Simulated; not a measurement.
ZnO (CsCl type), relaxed with r2SCAN, was run in a plane-wave code under altered settings. All numbers are computed, without spin polarisation but where a row says otherwise.

```
Zn O
1.0
     2.64617    0.00000    0.00000
     0.00000    2.64617    0.00000
     0.00000    0.00000    2.64617
Zn O
1 1
Direct
  0.00000 0.00000 0.00000
  0.50000 0.50000 0.50000
```

The base run's other keys:
```yaml
kpoints:
  mp_grid: { grid: [4, 4, 4] }
hamiltonian:
  xc: hse06
scf:
  occupations: { method: fermi_dirac, width: 0.02 }
  n_extra_bands: 4
```

It takes 22 iterations with 365 plane waves at 420 eV and 10 k points, and leaves a mean stress of +0.04 GPa. The gap over this mesh is 0.879 eV. It ran on 4 threads of Arm Neoverse V1, with other jobs on the host.

Outcomes, with energy and stress as changes against the base:

| setting | outcome | ΔF (meV/atom) | Δ mean stress (GPa) | gap on the mesh (eV) | iterations | wall time |
| --- | --- | --- | --- | --- | --- | --- |
| PBE hybrid, exx coeff 0.05, omega 0.3 1/Å | converged, warned | – | +7.8 | none | 16 | 2.5 s |
| PBE hybrid, exx coeff 1.0, omega 0.5 1/Å | converged | – | -14.0 | 3.594 | 35 | 3.6 s |
| hamiltonian.xc: hiss | refused | – | – | – | – | 0.79 s |
| PBE hybrid, exx coeff -0.2, omega 0.5 1/Å | refused | – | – | – | – | 0.02 s |
| scf.occupations: gaussian 0.5 | converged | -2.0 | +0.7 | 0.815 | 19 | 2.7 s |

A dash marks a value that wasn't obtained or can't be compared. Stress is positive in compression. The base took 2.8 s.

- PBE hybrid, exx coeff 0.05, omega 0.3 1/Å. That is 5 % exact exchange, screened with ω = 0.3 1/Å, against HSE06's 25 % screened at 0.208 1/Å. The mean stress moves by +7.8 GPa and the gap on the mesh by -1.264 eV (no gap is left). Totals of different functionals aren't comparable. Warned: filled band counts differ across k points.
- PBE hybrid, exx coeff 1.0, omega 0.5 1/Å. That is 100 % exact exchange, screened with ω = 0.5 1/Å, against HSE06's 25 % screened at 0.208 1/Å. The mean stress moves by -14.0 GPa and the gap on the mesh by +2.716 eV (to 3.594). Totals of different functionals aren't comparable.
- hamiltonian.xc: hiss. The program doesn't start. Error: inconsistent input (scf.exx.singularity, hamiltonian.xc): left to auto with a screened hybrid — auto would keep the own limit of the kernel of several ranges that all end (none), and with it the interaction's periodic images, which move energies and levels by what the mesh and the cell leave; type `singularity […]
- PBE hybrid, exx coeff -0.2, omega 0.5 1/Å. The program doesn't start. Error: invalid value for `hamiltonian.xc.exx.coeff`: must be finite and in (0, 1]; got -0.2
- scf.occupations: gaussian 0.5. The free energy moves by -2.0 meV an atom, the mean stress by +0.7 GPa and the gap on the mesh by -0.064 eV (to 0.815). The term −TS is -7.2 meV an atom. The width begins to be felt.

The program warns that its thresholds are loose for a hybrid's stress.

The meshes of the hybrids are coarse, so their gaps aren't converged to the digits shown.
